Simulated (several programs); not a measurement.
# Many methods on one cell: AsSb (buckled honeycomb monolayer)

AsSb as a buckled honeycomb monolayer, relaxed with r2SCAN in the unnamed code, was computed with several methods. The sheet's in-plane cell has a = 3.838 Å, b = 3.838 Å (γ = 120.0°), and its outermost atoms lie 1.49 Å apart along the normal. As has 3 Sb at 2.67 Å; Sb has 3 As at 2.67 Å. Values at 0 K without nuclear motion; spin polarisation is off, and the phase may be a hypothetical one.

```cif
data_structure
_symmetry_space_group_name_H-M 'P 1'
_symmetry_Int_Tables_number 1
_cell_length_a 3.8384
_cell_length_b 3.8384
_cell_length_c 26.6226
_cell_angle_alpha 90.000
_cell_angle_beta 90.000
_cell_angle_gamma 120.000
_cell_volume 339.70
loop_
_atom_site_label
_atom_site_type_symbol
_atom_site_fract_x
_atom_site_fract_y
_atom_site_fract_z
_atom_site_occupancy
As1 As 0.33333 0.66667 0.31786 1
Sb1 Sb 0.66667 0.33333 0.37371 1
```
The sheet repeats along a and b alone.

Gaps and times are for a single point on this cell. Times are rough, from shared hosts (AMD EPYC 7R13 Processor; Arm Neoverse V2; NVIDIA H100 80GB HBM3), and each method has its own mesh and cell size. PM6 (MOPAC), PM7 (MOPAC), GFN1-xTB (tblite), GFN2-xTB (tblite) treat a cluster of cells at its zone centre, which samples few k points: where these miss a band edge, the gap comes out too large for that reason alone. Gaps from k meshes are read at a limited set of points (mesh, symmetry points, PBE's band edges), so each method's own least gap may be somewhat smaller. xTB and the PM methods were fitted mostly to molecules, and can miss a solid's gap by electronvolts. Minimal bases can be far off for gaps. Times of the plane-wave ladder aren't listed, since it ran on unlike processors and cards. GLLB-SC's gap includes the derivative discontinuity. d marks a direct gap, i an indirect one (no mark: not told apart), a dash a value that wasn't computed or didn't pass its checks.

```json
{"method": "PM6 (MOPAC)", "kind": "semi-empirical", "gap (eV)": "6.12", "atoms computed": "cluster", "processor time": "–"}
{"method": "PM7 (MOPAC)", "kind": "semi-empirical", "gap (eV)": "5.39", "atoms computed": "cluster", "processor time": "–"}
{"method": "GFN1-xTB (tblite)", "kind": "tight binding", "gap (eV)": "1.33", "atoms computed": "cluster", "processor time": "–"}
{"method": "GFN2-xTB (tblite)", "kind": "tight binding", "gap (eV)": "1.41", "atoms computed": "cluster", "processor time": "–"}
{"method": "PBE/single zeta (GPAW)", "kind": "small basis", "gap (eV)": "1.67 i", "atoms computed": "2", "processor time": "–"}
{"method": "light PBE (260 eV and a coarse mesh)", "kind": "light plane-wave", "gap (eV)": "1.52 i", "atoms computed": "2", "processor time": "3.8 s"}
{"method": "LDA", "kind": "semilocal", "gap (eV)": "1.45 i", "atoms computed": "2", "processor time": "–"}
{"method": "PBE+SOC", "kind": "semilocal", "gap (eV)": "1.33 i", "atoms computed": "2", "processor time": "–"}
{"method": "PBE", "kind": "semilocal", "gap (eV)": "1.53 i", "atoms computed": "2", "processor time": "–"}
{"method": "HSE06", "kind": "hybrid", "gap (eV)": "2.10 i", "atoms computed": "2", "processor time": "–"}
{"method": "HSE06+SOC", "kind": "hybrid", "gap (eV)": "1.87 i", "atoms computed": "2", "processor time": "–"}
{"method": "r2SCAN", "kind": "semilocal", "gap (eV)": "1.83 i", "atoms computed": "2", "processor time": "–"}
{"method": "r2SCAN0", "kind": "hybrid", "gap (eV)": "2.90 i", "atoms computed": "2", "processor time": "–"}
{"method": "GLLB-SC (GPAW)", "kind": "model potential", "gap (eV)": "2.44", "atoms computed": "2", "processor time": "–"}
{"method": "PBE0", "kind": "hybrid", "gap (eV)": "2.74 i", "atoms computed": "2", "processor time": "–"}
{"method": "LC-ωPBE", "kind": "hybrid", "gap (eV)": "6.16 i", "atoms computed": "2", "processor time": "–"}
```

Against HSE06 (2.10 eV) and with closed or daggered gaps left aside, the nearest gap at the points sampled is that of HSE06+SOC (-0.23 eV) and the farthest that of LC-ωPBE (+4.06 eV). HSE06 is only a yardstick of convenience, and nearness to it can be luck.

Only the rows marked +SOC include spin-orbit coupling.
